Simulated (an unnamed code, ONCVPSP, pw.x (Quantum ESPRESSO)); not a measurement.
## Equation-of-state test of one ONCV potential (Fe (Z = 26))

| Quantity | Value |
| --- | --- |
| Element | iron (Fe) |
| Generator | ONCVPSP 4.0.1.1 (patched build) |
| Type | optimised norm-conserving Vanderbilt (ONCV) |
| Functional | PBE |
| Relativity | scalar-relativistic |
| Frozen core | [Ar] |
| Valence charge | 8 |
| Reference configuration | 3d6 4s2 |
| Partial waves | 4s: rc 2.35 bohr, ncon 4, nbas 7, qcut 2.5 1/bohr, 2 projectors, debl 0.8 Ha; p scattering state at 0.37 Ha: rc 2.15 bohr, ncon 4, nbas 7, qcut 4.3 1/bohr, 1 projector; 3d: rc 1.45 bohr, ncon 4, nbas 9, qcut 9.3 1/bohr, 1 projector |
| Local potential | polynomial inside 1.40 bohr (lpopt 1, dvloc0 1 Ha) |
| Core correction | Teter function fitted to the true core (icmod 2), fcfact 0.55 |

Atomic tests: cutoffs needed: 39 Ha and 52 Ha (the cutoffs (Ha) at which the residual kinetic energy of the hardest occupied pseudo-wave falls to 1 and 0.1 mHa per electron); ghost test: no bound ghost flagged; GHOST(+) flagged for s at 56.9 eV; largest excitation error: -963 meV (all-electron minus pseudo) for 3d4 4s0, out of 4 test configurations.

Crystal test: fcc Fe in pw.x 7.5, no spin, 16³ k-points, Fermi–Dirac smearing 0.01 Ry, cutoffs 125/500 Ry. The reference is all-electron LAPW (unnamed code) with the same functional, mesh and smearing; V0 and B0 come from Birch–Murnaghan fits to the pressures at five volumes. Errors are pseudo minus all-electron; Δ is the rms difference of the E(V) curves that follow from these fits, minima aligned, over ±6 % about the mean V0. Mesh and smearing are coarse, so the numbers serve the comparison and aren't converged zero-temperature values; the lattice is a test structure that the element need not adopt. Spin polarisation and strong correlation are left out, which matters for this element.

All-electron: a0 = 3.453 Å (V0 = 10.29 Å³/atom), B0 = 280.2 GPa.

**Question.** How far does the potential miss the all-electron equation of state?

**Answer.** mean pressure error (GPa): -7.71; a0 (Å): 3.422; a0 error (%): -0.91; B0 error (%): +5.7; Δ (meV/atom): 17.5. This is a poor potential for the solid.

```
V (Å³/atom)  P all-electron (GPa)  P pseudo (GPa)
      9.765                 16.73            7.97
     10.022                  8.01           -0.18
     10.279                  0.43           -7.23
     10.536                 -6.15          -13.33
     10.793                -11.87          -18.61
```

**Question.** At the middle volume, how do free energy and pressure move when the wave cutoff is lowered (ecutrho kept at four times it)?

**Answer.**

```csv
cutoff (Ry),shift of F (meV/atom),shift of P (GPa)
56,+7449.7,-597.56
75,+273.2,-48.55
100,+5.3,-0.24
```

The run at the middle volume (145 k-points, 7 iterations) took about 36 s on one core of a shared host (Neoverse-V1, 32 threads, 247 GiB, load 28).
